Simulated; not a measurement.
Method: DFT PBE, scalar-relativistic, plane waves, PAW. All cells share a 420 eV cutoff and Γ-centred k meshes spaced about 0.3 Å⁻¹ or finer (0.25 for metals, 2π included). No spin polarisation.

All energies are static (0 K, no zero-point motion).

Compare these two cells of Mg3S2, each relaxed at this level.

A.

```
CELL_PARAMETERS angstrom
4.18490 0.00000 0.00000
-2.09245 3.62423 0.00000
0.00000 0.00000 15.60700
ATOMIC_POSITIONS crystal
Mg 0.33333 0.66667 0.89297
Mg 0.66667 0.33333 0.39297
Mg 0.66667 0.33333 0.75000
Mg 0.33333 0.66667 0.60703
Mg 0.66667 0.33333 0.10703
Mg 0.33333 0.66667 0.25000
S 0.66667 0.33333 0.58597
S 0.66667 0.33333 0.91403
S 0.33333 0.66667 0.41403
S 0.33333 0.66667 0.08597
```

B.

```
CELL_PARAMETERS angstrom
6.05840 0.00000 0.00000
-3.02920 5.24673 0.00000
0.00000 0.00000 6.99361
ATOMIC_POSITIONS crystal
Mg 0.72266 0.64310 0.25000
Mg 0.64310 0.92043 0.75000
Mg 0.92043 0.27734 0.25000
Mg 0.07957 0.72266 0.75000
Mg 0.27734 0.35690 0.75000
Mg 0.35690 0.07957 0.25000
S 0.66667 0.33333 0.75000
S 0.33333 0.66667 0.25000
S 0.00000 0.00000 0.50000
S 0.00000 0.00000 0.00000
```

Problem. Which is lower in energy, and by how much?

Solution. A is lower, by 22 meV/atom. A has space group P6_3/mmc (No. 194), 23.7 Å³/atom and a gap of 0.38 eV on its mesh; B has space group P6_3/m (No. 176), 22.2 Å³/atom and a gap of 1.24 eV. Counting S atoms around Mg (those within 1.25 times the shortest such distance or 1.15 times the sum of covalent radii, 1.27 where that leaves under three; a plus sign parts nearer from farther groups; a slash parts the counts of unlike sites), A has Mg 2/3+1 and B has Mg 3. The lower one is the more open, so pressure narrows the difference. In A, around Mg on a site of symmetry 3m lie 3 S at 2.44 Å and 1 S at 3.01 Å; Mg on a site of symmetry -6m2 is surrounded by 2 S at 2.56 Å; around S lie 4 Mg at 2.44–2.56 Å and 1 Mg at 3.01 Å. In B, around Mg lie 1 S at 2.43 Å and 2 S at 2.63 Å; around S on a site of symmetry -6 lie 3 Mg at 2.43 Å; around S on a site of symmetry -3 lie 6 Mg at 2.63 Å. Both come from trial cells of a structure search, whose lowest cell (P6_3mc, 20.0 Å³/atom) lies 150 meV/atom below the lower of the two.

Kohn–Sham gaps at this level usually fall short of measured ones. Small gaps are read on the mesh alone, and bands can cross between its points. Cells relaxed within their symmetry can be saddle points. Some types were kept out of the candidates beforehand, so the set may lack a known form.

Cost: 3 of the runs behind this (PBE cell relaxation; inputs of 10 atoms) took 13 s to 3.7 min of wall time each, on one thread of AMD EPYC 9R45 (Zen 5). Launch command: `dft run input.yaml --threads 1 --pin off --max-ram 2560MiB --backend cpu --events-out ev --progress --plain --runs-dir out`. The hosts were shared, and the program was a development build.
